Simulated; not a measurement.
Theory: DFT PBE, scalar-relativistic, plane waves, PAW. All cells share a 420 eV cutoff and Γ-centred k meshes spaced at most about 0.3 Å⁻¹ (about 0.25 or finer for metals, 2π included). No spin polarisation.

All energies are static (0 K, no zero-point motion).

Two forms of ScMo were relaxed alike.

A. Space group Fm-3m (No. 225), cubic, a = 5.432 Å. Around Sc lie 6 Mo at 2.72 Å; Mo has 6 Sc at 2.72 Å.

B. Space group Pnma (No. 62), orthorhombic, a = 9.301 Å, b = 3.301 Å, c = 5.204 Å. Around Sc lie 5 Mo at 2.88–2.99 Å, 6 Sc at 3.18–3.30 Å and 2 Mo at 3.25–3.37 Å; Mo is surrounded by 2 Mo at 2.45 Å, 5 Sc at 2.88–2.99 Å, 2 Sc at 3.25–3.37 Å and 2 Mo at 3.30 Å.

Problem. Which form is favoured at zero pressure, and by what margin per atom?

Solution. B is lower, by 0.90 eV/atom. A has the rock salt type, space group Fm-3m (No. 225), 20.0 Å³/atom and no gap on its mesh; B has space group Pnma (No. 62), 20.0 Å³/atom and no gap. Counting all near atoms (those within 1.25 times the shortest distance at each site; a plus sign parts nearer from farther groups), A has Sc 6, Mo 6 and B has Sc 13, Mo 2+5. Even the lower one lies +0.24 eV/atom against the reference forms of the elements (uncorrected), so neither is stable at this level. Both come from invented guesses.

Cells relaxed within their symmetry can be saddle points.
